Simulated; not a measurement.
# ZnCdS2: one candidate of a structure search, part 2 of 2

Aim: relax a trial structure of ZnCdS2 and see where it ends.

DFT PBE, scalar-relativistic, plane waves, PAW.

## (4) Full relaxation

The end of the coarse run is made exact in the group found at a tolerance of 0.06 Å and reduced to its primitive cell.

File input.yaml:

```yaml
crystal:
  lattice:
    - [2.0046759947, 1.1574002252, 6.6153572833]
    - [-2.0046759947, 1.1574002252, 6.6153572833]
    - [0.0, -2.3148004503, 6.6153572833]
  atoms:
    - { symbol: Zn, position: [0.5002171564, 0.5002171564, 0.5002171564] }
    - { symbol: Cd, position: [0.9983868092, 0.9983868092, 0.9983868092] }
    - { symbol: S, position: [0.8694911741, 0.8694911741, 0.8694911741] }
    - { symbol: S, position: [0.3819048603, 0.3819048603, 0.3819048603] }
basis:
  ecutwfc: 420
kpoints:
  mp_grid: { grid: [12, 12, 12] }
hamiltonian:
  xc: pbe
scf:
  occupations: { method: gaussian, width: 0.02 }
output:
  forces: true
  stress: true
  eigenvalues: true
  write_density: true
  write_potential: true
  elf: true
  volumetric_format: npy
relax:
  adjacent_minimum: "off"
  f_tol: 0.01
  max_steps: 80
  cell: { stress_tol: 0.05 }
```

Command:

```
$ dft run input.yaml --threads 1 --pin off --max-ram 2560MiB --backend cpu --events-out ev --progress --plain --runs-dir out
```

Standard output:

```text
Warning: RAYON_NUM_THREADS=1 ignored (pool sized by the plan → 1); use --threads N
basis.fft_grid_basis auto: the FFT boxes are laid along the combinations [[1, -1, 0], [0, 1, 0], [0, -1, 1]] of the cell's own vectors, 4.009, 7.009 and 4.009 Å long. The dense box has 27×48×27 points. Along the cell's own vectors, as sized, it would have 48×48×48, 3.16 times as many. Of the 6 symmetry operations that the crystal satisfies within crystal.symmetry.tolerance (time reversal apart; of a slab, those that keep its plane) the dense box along the cell's own vectors carries 6, and the one as laid loses 4 of those. basis.fft_grid_basis: typed keeps the cell's own vectors: state it where this run's energies or levels are differenced outside the engine with another run's, or held beside a run that keeps those vectors. Those combinations have planes normal to reciprocal vector 3, as the cell's own vectors have. Each planar average written beside output.write_density, output.write_potential has a row for each plane of the box: 27. The volumetric files lie along those combinations, not along the cell's own vectors: a cube or XSF file states them, and fields.json those of NumPy files.
Engine: dft, x86_64-unknown-linux-gnu
Pseudopotentials: kind: paw
Pseudopotential: Zn, paw, valence charge 12, recommended cutoff 420 eV (normal), Zn.paw
Pseudopotential: Cd, paw, valence charge 20, recommended cutoff 420 eV (normal), Cd.paw
Pseudopotential: S, paw, valence charge 6, recommended cutoff 420 eV (normal), S.paw
Functional definition: PBE
  parameter kappa = 0.804
  parameter beta = 0.06672455060314922
  exchange = pbe_x(kappa = kappa, mu = beta*pi^2/3)
  correlation = pbe_c(beta = beta)
Crystal: 4 atoms, lattice volume = 92.094 Å³
Basis set: ecut = 420 eV, 1787 PW (Γ), FFT grids on a1−a2, a2, −a2+a3, exchange–correlation on 54×96×54 points (8 copies of the dense FFT grid, shifted against one another)
Bands: 27, of which v1, the nominal top of the filled ones, is band 22 counted from 1 (21 counted from 0)
Symmetry: 6 space group operations
Space group: R3m (ITA 160), of the structure as read, at distance tolerance 4.5e-5 Å
k-points: 189 of 1728 (time reversal used)
Non-local potential: Zn, projectors of the file, l = 0: 2, l = 1: 2, l = 2: 3, l = 3: 1
Non-local potential: Cd, projectors of the file, l = 0: 3, l = 1: 2, l = 2: 2, l = 3: 1
Non-local potential: S, projectors of the file, l = 0: 2, l = 1: 2, l = 2: 2
PAW form: soft (Blöchl's): semilocal exchange-correlation on the pseudo side does not see the compensation charge
PAW one-centre angular grid: Zn, 590 points (default); XC on 64 Gauss nodes
PAW one-centre angular grid: Cd, 590 points (default); XC on 64 Gauss nodes
PAW one-centre angular grid: S, 110 points (default); XC on 64 Gauss nodes
Initial density: superposition of atomic densities (neutral atoms: chi_scale 0, normalization atom), corrected by the library's trained network
Initial wavefunctions: pseudopotential atomic-orbital guess
Functional: x = pbe(κ = 0.804, μ = 0.2195149727645171), c = pbe(β = 0.06672455060314922)
SCF iter   1: F=—  HF=-13380.438159 eV  |F-HF|=—  |Δ(HF+E_count)|=         —  Δρ=6.28e-4  dr2=6.22e-4  ethr=1.77e-3  ⟨swp⟩=6.1  Hψ=22551  notcnv=0
preconditioner: auto → Resta (q_TF=auto, 2.412 Å⁻¹)  ε∞=5.5  [insulator: Δε(μ)=1.261 eV  Ē_g=10.995 eV  σ=0.020 eV  W_gap=1.00  n_scr=28 (ndim 8)  ℏωp=23.2 eV  f_vac=0.088  D(μ)=0.00/eV (n_scr^D=0)  ε∞_Penn≈5.5]
SCF iter   2: F=—  HF=-13380.439333 eV  |F-HF|=—  |Δ(HF+E_count)|=   1.17e-3  Δρ=4.17e-4  dr2=2.30e-4  ethr=1.41e-6  ⟨swp⟩=2.7  Hψ=11952  notcnv=0  defer=1
SCF iter   3: F=—  HF=-13380.439406 eV  |F-HF|=—  |Δ(HF+E_count)|=   7.37e-5  Δρ=2.44e-4  dr2=5.28e-5  ethr=5.22e-7  ⟨swp⟩=2.0  Hψ=7627  notcnv=0  defer=8
SCF iter   4: F=—  HF=-13380.439482 eV  |F-HF|=—  |Δ(HF+E_count)|=   7.56e-5  Δρ=9.97e-5  dr2=1.45e-5  ethr=1.20e-7  ⟨swp⟩=2.0  Hψ=6992  notcnv=0  defer=8
SCF iter   5: F=—  HF=-13380.439483 eV  |F-HF|=—  |Δ(HF+E_count)|=   5.82e-7  Δρ=5.36e-5  dr2=4.92e-6  ethr=3.28e-8  ⟨swp⟩=2.0  Hψ=6713  notcnv=0  defer=8
SCF iter   6: F=—  HF=-13380.439485 eV  |F-HF|=—  |Δ(HF+E_count)|=   2.05e-6  Δρ=1.52e-5  dr2=4.16e-7  ethr=1.12e-8  ⟨swp⟩=2.0  Hψ=7381  notcnv=0  defer=8
SCF iter   7: F=-13380.439485 eV  HF=-13380.439485 eV  |F-HF|=2.74e-8  |Δ(HF+E_count)|=   3.13e-7  Δρ=5.42e-6  dr2=3.67e-8  ethr=2.27e-10  ⟨swp⟩=11.0  Hψ=37324  notcnv=0
SCF 1 converged in 7 iterations: F = -13380.439485 eV  dr2 = 3.67e-8
relax step   1: F+E_penalty+E_count = -13380.43948492 eV  Δ(F+E_penalty+E_count) = +0.000e0 eV  max|allowed force component| = 1.975e-2 eV/Å  Δτ_max = 0.0000 Å  P = -0.050 GPa  Ω = 92.094 Å³  (7 SCF iters, dr2 threshold 1.00e-7 eV, accepted)
Crystal: 4 atoms, lattice volume = 92.023 Å³
Initial density: handed on by an earlier stage of this run
Initial wavefunctions: those handed on with the density
iter 1 solved again at ethr=1.27e-8 eV; its pass at ethr=3.10e-3 eV (dr2=5.60e-6 eV) is discarded
SCF iter   1: F=—  HF=-13380.439480 eV  |F-HF|=—  |Δ(HF+E_count)|=         —  Δρ=9.44e-5  dr2=5.98e-6  ethr=1.27e-8  ⟨swp⟩=2.4  Hψ=25009  notcnv=0
preconditioner: auto → Resta (q_TF=auto, 2.413 Å⁻¹)  ε∞=5.5  [insulator: Δε(μ)=1.276 eV  Ē_g=10.994 eV  σ=0.020 eV  W_gap=1.00  n_scr=28 (ndim 8)  ℏωp=23.2 eV  f_vac=0.085  D(μ)=0.00/eV (n_scr^D=0)  ε∞_Penn≈5.5]
SCF iter   2: F=—  HF=-13380.439552 eV  |F-HF|=—  |Δ(HF+E_count)|=   7.23e-5  Δρ=4.70e-5  dr2=1.38e-6  ethr=1.27e-8  ⟨swp⟩=2.0  Hψ=6174  notcnv=0
SCF iter   3: F=—  HF=-13380.439552 eV  |F-HF|=—  |Δ(HF+E_count)|=   1.80e-7  Δρ=9.73e-6  dr2=1.23e-7  ethr=3.13e-9  ⟨swp⟩=2.2  Hψ=7586  notcnv=0
SCF iter   4: F=-13380.439552 eV  HF=-13380.439552 eV  |F-HF|=9.33e-9  |Δ(HF+E_count)|=   1.70e-8  Δρ=4.61e-6  dr2=2.13e-8  ethr=6.31e-11  ⟨swp⟩=7.9  Hψ=29381  notcnv=0
SCF 2 converged in 4 iterations: F = -13380.439552 eV  dr2 = 2.13e-8
relax step   2: F+E_penalty+E_count = -13380.43955197 eV  Δ(F+E_penalty+E_count) = -6.705e-5 eV  max|allowed force component| = 1.137e-2 eV/Å  Δτ_max = 0.0017 Å  P = -0.005 GPa  Ω = 92.023 Å³  energy of the carried Pulay correction = +2.044e-5 eV  (4 SCF iters, dr2 threshold 2.78e-8 eV, accepted)
Crystal: 4 atoms, lattice volume = 92.003 Å³
iter 1 solved again at ethr=4.98e-9 eV; its pass at ethr=3.10e-3 eV (dr2=2.19e-6 eV) is discarded
SCF iter   1: F=—  HF=-13380.439495 eV  |F-HF|=—  |Δ(HF+E_count)|=         —  Δρ=6.00e-5  dr2=2.17e-6  ethr=4.98e-9  ⟨swp⟩=2.5  Hψ=25206  notcnv=0
SCF iter   2: F=—  HF=-13380.439568 eV  |F-HF|=—  |Δ(HF+E_count)|=   7.32e-5  Δρ=3.06e-5  dr2=5.85e-7  ethr=4.93e-9  ⟨swp⟩=2.4  Hψ=8175  notcnv=0
SCF iter   3: F=—  HF=-13380.439568 eV  |F-HF|=—  |Δ(HF+E_count)|=   4.91e-8  Δρ=6.64e-6  dr2=3.83e-8  ethr=1.33e-9  ⟨swp⟩=2.0  Hψ=7440  notcnv=0
SCF iter   4: F=—  HF=-13380.439568 eV  |F-HF|=—  |Δ(HF+E_count)|=   1.78e-8  Δρ=6.43e-6  dr2=2.57e-8  ethr=1.84e-11  ⟨swp⟩=8.5  Hψ=29585  notcnv=0
SCF iter   5: F=-13380.439568 eV  HF=-13380.439568 eV  |F-HF|=8.77e-10  |Δ(HF+E_count)|=   1.09e-8  Δρ=9.11e-7  dr2=8.08e-10  ethr=1.84e-11  ⟨swp⟩=5.2  Hψ=28449  notcnv=0
SCF 3 converged in 5 iterations: F = -13380.439568 eV  dr2 = 8.08e-10
relax step   3: F+E_penalty+E_count = -13380.43956840 eV  Δ(F+E_penalty+E_count) = -1.643e-5 eV  max|allowed force component| = 1.466e-3 eV/Å  Δτ_max = 0.0011 Å  P = +0.007 GPa  Ω = 92.003 Å³  energy of the carried Pulay correction = +2.627e-5 eV  (5 SCF iters, dr2 threshold 8.09e-9 eV, accepted)
Initial wavefunctions: pseudopotential atomic-orbital guess (no wavefunctions were taken with the density)
iter 1 solved again at ethr=1.30e-7 eV; its pass at ethr=3.10e-3 eV (dr2=5.73e-5 eV) is discarded
SCF iter   1: F=—  HF=-13380.439451 eV  |F-HF|=—  |Δ(HF+E_count)|=         —  Δρ=2.17e-6  dr2=1.62e-9  ethr=1.30e-7  ⟨swp⟩=3.0  Hψ=36617  notcnv=0
eigensolver tolerance schedule: the retry pair's looser diagonalisation over-reported the residual by 35284.58 of it (diagonalisation noise at an unbounded share of the residual, at the tolerance the schedule requests for it); recorded, not acted on — ethr = c·dr2/N_el stays at c = 1.0e-1
SCF iter   2: F=—  HF=-13380.439544 eV  |F-HF|=—  |Δ(HF+E_count)|=   9.29e-5  Δρ=1.96e-6  dr2=1.80e-9  ethr=3.69e-12  ⟨swp⟩=3.0  Hψ=12879  notcnv=0
SCF iter   3: F=—  HF=-13380.439544 eV  |F-HF|=—  |Δ(HF+E_count)|=  3.87e-10  Δρ=6.34e-7  dr2=2.56e-10  ethr=3.69e-12  ⟨swp⟩=2.0  Hψ=6368  notcnv=0
SCF iter   4: F=—  HF=-13380.439544 eV  |F-HF|=—  |Δ(HF+E_count)|=  2.38e-10  Δρ=2.24e-7  dr2=4.82e-11  ethr=1.00e-12  ⟨swp⟩=2.0  Hψ=7132  notcnv=0
SCF iter   5: F=-13380.439544 eV  HF=-13380.439544 eV  |F-HF|=1.82e-11  |Δ(HF+E_count)|=  2.00e-11  Δρ=1.34e-7  dr2=1.65e-11  ethr=1.00e-12  ⟨swp⟩=5.1  Hψ=21379  notcnv=0
SCF 4 converged in 5 iterations: F = -13380.439544 eV  dr2 = 1.65e-11
relax step   4: F+E_penalty+E_count = -13380.43954376 eV  Δ(F+E_penalty+E_count) = +2.464e-5 eV  max|allowed force component| = 1.470e-3 eV/Å  Δτ_max = 0.0000 Å  P = +0.007 GPa  Ω = 92.003 Å³  stress off target by 7.26e-3 GPa  SCF on the basis re-selected at this cell (its energy is not comparable with the rows above)  (5 SCF iters)
basis re-selected at this cell: Δ(F+E_penalty+E_count) = +2.464e-5 eV, ΔP = +0.000 GPa vs the last step (what re-selecting the basis moved, of the pressure what is left beyond the Pulay correction that the steps carried, after the strain that the cell walked since its last selection, with what the two solves' SCF thresholds leave and, on support functions, any second-order correction that the steps lacked; it is no measure of the basis error at this ecutwfc). This SCF's stress stands 7.26e-3 GPa from its target on what of the cell is left free (relax.cell.stress_tol is 5.00e-2 GPa) and its largest allowed force component is 1.47e-3 eV/Å (relax.f_tol is 1.00e-2 eV/Å): within both
SCF converged after 5 iterations
Free energy (F): -13380.439544 eV
Harris-Foulkes:  -13380.439544 eV  (|F-HF|=1.82e-11)
Internal energy: -13380.439544 eV  (E = F + TS)
E sigma→0 (E₀):  -13380.439544 eV
Fermi energy:    6.696062 eV
--- Per-component energies (eV) ---
  E_band       = -517.774148
  E_kinetic    = 848.433926
  E_local      = -6209.004924  (includes V_loc(G=0)·N_el)
  E_nonlocal   = 705.613195
  E_hartree    = 2766.878129
  E_xc         = -507.279212
  E_vxc        = -447.309057  (∫ρ·V_xc dr)
  E_paw        = -7113.200666  (= ΣΔE_a)
  E_vpaw       = -949.263058  (= ΣTr[D̂ρ^β])
  E_aug_tail   = -0.000340  (compensation charges beyond the density's cutoff)
  E_ewald      = -3871.879652
  E_smearing   = -0.000000  (= −TS)
  E_closure    = 0.000000  (closes the sum)
  Σ components = -13380.439544   (vs F -13380.439544, Δ=0.00e0)
--- Forces (eV/Å), atoms counted from 1 ---
  atom   1  Zn     0.00000000    -0.00000000    -0.00080941
  atom   2  Cd     0.00000000    -0.00000000    -0.00041784
  atom   3  S      0.00000000     0.00000000     0.00147053
  atom   4  S      0.00000000    -0.00000000    -0.00024225
  max |Σ_I F_I| component: 1.03e-6 eV/Å
--- Stress (GPa, compression-positive) ---
        0.007258       0.000000       0.000000
        0.000000       0.007258      -0.000000
        0.000000      -0.000000       0.006971
  P = ⅓ Tr σ = 0.0072 GPa (0.072 kbar)
--- Band table (eV; the first three rows and the last of 189) ---
  k-point 0: bands = ["-95.2516", "-56.3270", "-56.3270", "-56.3177", "-6.5358", "-5.8756", "-1.5931", "-1.5931", "-1.3703", "-1.2002", "-1.2002", "-0.0981", "-0.0981", "0.1810", "0.2208", "0.2208", "1.3183", "5.1476", "5.1476", "5.8953", "6.0581", "6.0581", "7.3338", "9.1486", "12.2820", "12.3320", "12.3320"]
  k-point 1: bands = ["-95.2516", "-56.3270", "-56.3270", "-56.3177", "-6.5008", "-5.8617", "-1.5804", "-1.5797", "-1.3625", "-1.2038", "-1.1991", "-0.0959", "-0.0887", "0.1753", "0.2205", "0.2235", "1.3820", "4.8144", "5.0866", "5.5871", "5.8640", "5.9717", "7.7987", "9.4380", "12.1404", "12.4038", "12.4832"]
  k-point 2: bands = ["-95.2516", "-56.3272", "-56.3270", "-56.3177", "-6.4016", "-5.8253", "-1.5468", "-1.5399", "-1.3409", "-1.2101", "-1.1941", "-0.0868", "-0.0631", "0.1640", "0.2205", "0.2326", "1.5545", "4.1293", "4.7901", "4.9276", "5.6845", "5.7455", "8.5564", "10.0314", "11.7978", "12.2552", "12.8625"]
  k-point 188: bands = ["-95.2516", "-56.3270", "-56.3270", "-56.3178", "-6.3546", "-6.0812", "-1.5908", "-1.5908", "-1.5001", "-1.1966", "-1.1966", "-0.1067", "-0.1067", "-0.0933", "0.2171", "0.2171", "3.2421", "3.4161", "5.3355", "5.3355", "5.8195", "5.8195", "8.6812", "9.2972", "11.6568", "12.6009", "12.6009"]
--- Relaxed structure (3 steps of the walk, 3 accepted, 1 SCFs on fresh bases) ---
  F+E_penalty+E_count = -13380.43954376 eV   max|allowed force component| = 1.470e-3 eV/Å   (the final SCF, on the basis selected at the relaxed cell)
  cell:  # Å, volume = 92.0030 Å³
    - [2.003917534113047, 1.156962327770641, 6.61381236129392]
    - [-2.003917534113047, 1.156962327770641, 6.61381236129392]
    - [1.8221013351049433e-19, -2.3139246554912942, 6.613812361302665]
  atoms:
    - { symbol: Zn, position: [0.5001695726606522, 0.5001695726606522, 0.5001695726606521] }
    - { symbol: Cd, position: [0.9982888402290051, 0.9982888402290051, 0.9982888402290049] }
    - { symbol: S, position: [0.8695838849468366, 0.8695838849468366, 0.8695838849468367] }
    - { symbol: S, position: [0.3819577021635065, 0.3819577021635065, 0.3819577021635065] }
```

Run time: 3.1 min. Hardware: 1 thread of Intel Xeon Platinum 8259CL at 2.50GHz (Skylake/Cascade Lake), shared host; peak memory 0.69 GiB.

Step by step:

```
step  energy from step 1 (eV/cell)  largest force component (eV/Å)  pressure (GPa)  volume (Å³)
   1                        0.0000                          0.0198           -0.05        92.09
   2                       -0.0001                          0.0114            0.00        92.02
   3                       -0.0001                          0.0015            0.01        92.00
   4                       -0.0001                          0.0015            0.01        92.00
```

Step 1 is the start. Step 4 repeats the geometry before it on a plane-wave basis chosen anew for that cell, so its energy need not be comparable with the rows above.

Lengths and angles in the start's conventional setting:

|  | before | after | change |
| --- | --- | --- | --- |
| a (Å) | 4.009 | 4.008 | 0.0 % |
| b (Å) | 4.009 | 4.008 | 0.0 % |
| c (Å) | 19.846 | 19.841 | 0.0 % |
| volume (Å³/atom) | 23.02 | 23.00 | -0.1 % |
| shortest distance (Å) | 2.348 | 2.345 | -0.1 % |
| space group (0.01 Å) | R3m | R3m | same |

Forces and stress were held to the start's 6 operations: a distortion of lower symmetry was not tested.

The maps below are laid out on this run's own conventional cell (a, b, c = 4.008, 4.008, 19.841 Å).

Density in a lattice plane of the grid's cell (edges 4.01 and 19.84 Å, at 0.000 of the third edge), which holds Zn and Cd and S.

Ten even steps from '0' (0.01 e/Å³) to '9' (41.59 e/Å³):
```
000000
000000
000000
000000
000000
000000
000000
000000
000000
900000
000000
000000
000000
000000
000000
000000
000000
000000
000000
610001
```
Columns run along the first of these edges and rows up along the second, over one cell in 6 and 20 even steps from the bottom left corner. Atoms in the plane (fractional): Zn at (0.00, 0.50), Cd at (0.00, 1.00), S at (0.00, 0.87), S at (0.00, 0.38).

ELF in the same plane.

Values, 12 rows by 6 columns:
```
0.85 0.73 0.26 0.03 0.26 0.73
0.79 0.83 0.32 0.15 0.32 0.83
0.01 0.04 0.36 0.59 0.36 0.04
0.02 0.08 0.17 0.16 0.17 0.08
0.06 0.08 0.26 0.40 0.26 0.08
0.00 0.10 0.31 0.57 0.31 0.10
0.86 0.82 0.36 0.03 0.36 0.82
0.76 0.68 0.18 0.19 0.18 0.68
0.01 0.03 0.26 0.45 0.26 0.03
0.01 0.09 0.30 0.34 0.30 0.09
0.08 0.09 0.36 0.53 0.36 0.09
0.92 0.46 0.17 0.41 0.17 0.46
```
Columns run along the first of these edges and rows up along the second, over one cell in 6 and 12 even steps from the bottom left corner. Atoms in the plane (fractional): Zn at (0.00, 0.50), Cd at (0.00, 1.00), S at (0.00, 0.87), S at (0.00, 0.38).

Both are smooth fields of the valence electrons: close to the nuclei they are not physical.

Outside the cores ELF peaks at 0.90 on the S–Zn line, 0.8 Å from S; 0.89 in the shell around S, 0.7 Å from S; 0.89 on the S–Cd line, 0.9 Å from S.

## (5) Results

The summary covers parts 1 to 2. Changes of volume or cell count from the first structure of part 1.

```
                              quantity                                                                        value
symmetry at the end (tolerance 0.02 Å)                                                    space group R3m (No. 160)
                     conventional cell  a = 4.008 Å, b = 4.008 Å, c = 19.841 Å, α = 90.00°, β = 90.00°, γ = 120.00°
                                volume                                                                23.00 Å³/atom
              energy over the elements                                                                -0.71 eV/atom
                       gap on the mesh                                                                      1.28 eV
```

In words: The space group R3m (No. 160) is kept, and the volume per atom grows by 7.1 % from the first guess. It lies below the elements, which doesn't yet make it stable: competing phases were not computed in this session. No finished test with a distortion of lower symmetry is shown, so the end may be a saddle point.
